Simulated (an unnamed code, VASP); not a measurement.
# Two plane-wave programs on Si

```
Si
1.0
    -2.72210    2.72210    0.00000
     0.00000    0.00000    5.44420
     2.72210    2.72210    0.00000
Si
4
Direct
  0.50000 0.37500 0.25000
  0.00000 0.87500 0.75000
  0.00000 0.12500 0.25000
  0.50000 0.62500 0.75000
```

Alike in both runs: task single point; functional r2SCAN; k mesh 7 × 5 × 7; occupations fermi-dirac, width 0.02 eV; no spin polarisation.

|  | VASP | unnamed code |
| --- | --- | --- |
| version | VASP 6.6.1 | unnamed code |
| potentials or method | VASP PAW PBE potentials, release 64 (Si) | PAW with the unnamed code's default frozen-core files, scalar-relativistic |
| plane-wave cutoff (eV) | 520 | 500 |
| valence electrons in the cell | 16 | 16 |

```tsv
	VASP	unnamed code	unnamed code less VASP
gap on the k mesh at the Fermi level (eV)	0.79	0.77	-0.015
pressure (GPa)	-0.2	0.0	+0.24
```

Caveats: the PAW data sets were made with another functional, which shifts forces and pressure a little (VASP); an odd mesh through Γ misses points on the zone boundary, where band edges often lie; the run breaks the cell's symmetry a little (VASP).

Time and hardware:

- unnamed code: 2.9 s of wall time on 2 threads of an Arm Neoverse V2, started by `dft run input.yaml --threads 2 --pin off --max-ram 4096MiB --backend cpu --events-out ev --progress --plain --runs-dir out`.

Each time is that of a single run on a host shared with other jobs, which can slow it. A time includes anything else that the run computed. The unnamed code was a development build. These times show the scale of the cost.
